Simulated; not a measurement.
Method: DFT PBE, scalar-relativistic, plane waves, PAW. Settings: cutoff 420 eV, Γ-centred meshes spaced at most about 0.3 Å⁻¹, and about 0.25 Å⁻¹ or finer for metals (2π included), Gaussian smearing. No spin polarisation.

Each guess is relaxed in cell and atoms at zero pressure, on a coarse mesh first where it starts far from rest and then on a converged one. The steps can't lower the symmetry of the start, but it can rise. Energies are static (0 K, no zero-point motion).

Two unrelaxed guesses for Si2P:

A.

```yaml
crystal:
  lattice:
    - [-2.86390, 2.86390, 1.98308]
    - [2.86390, -2.86390, 1.98308]
    - [2.86390, 2.86390, -1.98308]
  atoms:
    - { symbol: Si, position: [0.37500, 0.62500, 0.75000] }
    - { symbol: Si, position: [0.37500, 0.12500, 0.75000] }
    - { symbol: Si, position: [0.37500, 0.62500, 0.25000] }
    - { symbol: Si, position: [0.87500, 0.62500, 0.25000] }
    - { symbol: P, position: [0.00000, 0.00000, 0.00000] }
    - { symbol: P, position: [0.75000, 0.25000, 0.50000] }
```

B.

```yaml
crystal:
  lattice:
    - [-1.60517, 1.60517, 3.96070]
    - [1.60517, -1.60517, 3.96070]
    - [1.60517, 1.60517, -3.96070]
  atoms:
    - { symbol: Si, position: [0.33330, 0.33330, 0.00000] }
    - { symbol: Si, position: [0.66670, 0.66670, 0.00000] }
    - { symbol: P, position: [0.00000, 0.00000, 0.00000] }
```

**Question.** Which guess leads to the lower structure, and by how much?

**Answer.** A ends lower, by 210 meV/atom. A: I4_1/amd at 10.8 Å³/atom → I4_1/amd at 16.3 Å³/atom; B: I4/mmm at 13.6 Å³/atom → I4/mmm at 14.5 Å³/atom. Counting P atoms around Si (those within 1.25 times the shortest such distance or 1.15 times the sum of covalent radii; a plus sign parts nearer from farther groups; the shortest distance is added where it is long for a bond), the end of A has Si 2 and the end of B has Si 4+1 from 2.6 Å. End of A. Conventional cell: a = 6.588 Å, c = 4.504 Å. Si is surrounded by 2 P at 2.36 Å and 4 Si at 2.59 Å; around P lie 4 Si at 2.36 Å. End of B. Conventional cell: a = 3.082 Å, c = 9.165 Å. Around Si lie 4 P at 2.59 Å, 5 Si at 2.80–2.82 Å, 4 Si at 3.08 Å and 1 P at 3.18 Å; around P lie 8 Si at 2.59 Å, 4 P at 3.08 Å and 2 Si at 3.18 Å.

Ends held by symmetry can be saddle points. Neither end is the lowest form computed: that has space group P-3m1 (No. 164) and lies 0.32 eV/atom below the better end. Even the lowest of the cells shown lies +0.26 eV/atom against the elements. In I4/mmm an odd number of electrons in the primitive cell allows no gap without spin; a larger cell or a magnetic state could open one. Some candidate types were left out of the draw beforehand, so a known form may be missing.
